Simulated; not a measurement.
**ZnF2: a single-point run**

Aim: a sound single-point run of ZnF2. The structure is shown as the input types it. The cell is built on a prototype (fluorite) and needn't be the phase found in nature.

Program: an electronic-structure code. Level of theory: density functional or hybrid calculation with the settings of its input, plane waves (as first typed). These are calculated values, not measurements.

3 further runs of the same task are left out: 3 that didn't finish.

### 1 The starting structure

Symmetry: Fm-3m, No. 225, cubic system. Conventional cell: a = 4.985 Å, b = 4.985 Å, c = 4.985 Å, α = 90.00°, β = 90.00°, γ = 90.00°. Zn (site symmetry m-3m) has 8 F at 2.16 Å as nearest neighbours. Around F (site symmetry -43m) lie 4 Zn at 2.16 Å.

Structure file:

```
CELL_PARAMETERS angstrom
0.00000 2.49265 2.49265
2.49265 0.00000 2.49265
2.49265 2.49265 0.00000
ATOMIC_POSITIONS crystal
Zn 0.00000 0.00000 0.00000
F 0.25000 0.25000 0.25000
F 0.75000 0.75000 0.75000
```

### 2 The calculation

Input file input.yaml:

```yaml
crystal:
  lattice:
    - [0.0, 2.4926535286, 2.4926535286]
    - [2.4926535286, 0.0, 2.4926535286]
    - [2.4926535286, 2.4926535286, 0.0]
  atoms:
    - { symbol: Zn, position: [0.0, 0.0, 0.0] }
    - { symbol: F, position: [0.25, 0.25, 0.25] }
    - { symbol: F, position: [0.75, 0.75, 0.75] }
kpoints:
  mp_grid: { grid: [6, 6, 6] }
hamiltonian:
  xc: pbe
scf:
  occupations: { method: cold, width: 4 }
  n_extra_bands: 4
output:
  forces: true
  stress: true
  eigenvalues: true
```

Started as:

```console
$ dft run input.yaml --threads 4 --pin off --max-ram 3686MiB --backend cpu --events-out ev --progress --plain --runs-dir out
```

**Question.** How will this run end, and is anything wrong with its input?

The run converged and reported no error, with warnings (rising crossing taken). Its log warns: «the Fermi level jumped to and fro: from 11.487948 eV (stationary_minimum) to 7.458251 eV (rising_crossing) at iteration 2 ...»

In the input, scf.occupations.method is cold; scf.occupations.width is 4. A smearing this wide moves electrons out of filled levels into empty ones.

The test: delete scf.occupations.width (the default then holds) and set scf.occupations.method to fixed.

Time and hardware: of two timed runs behind this (inputs of 3 atoms), the shorter needed 0.6 s of wall time and the longer 0.78 s, on 4 threads of Intel Xeon Platinum 8259CL (Skylake/Cascade Lake). Among them: PBE single point, 0.6 s. The hosts were shared with other jobs. The program was a development build.
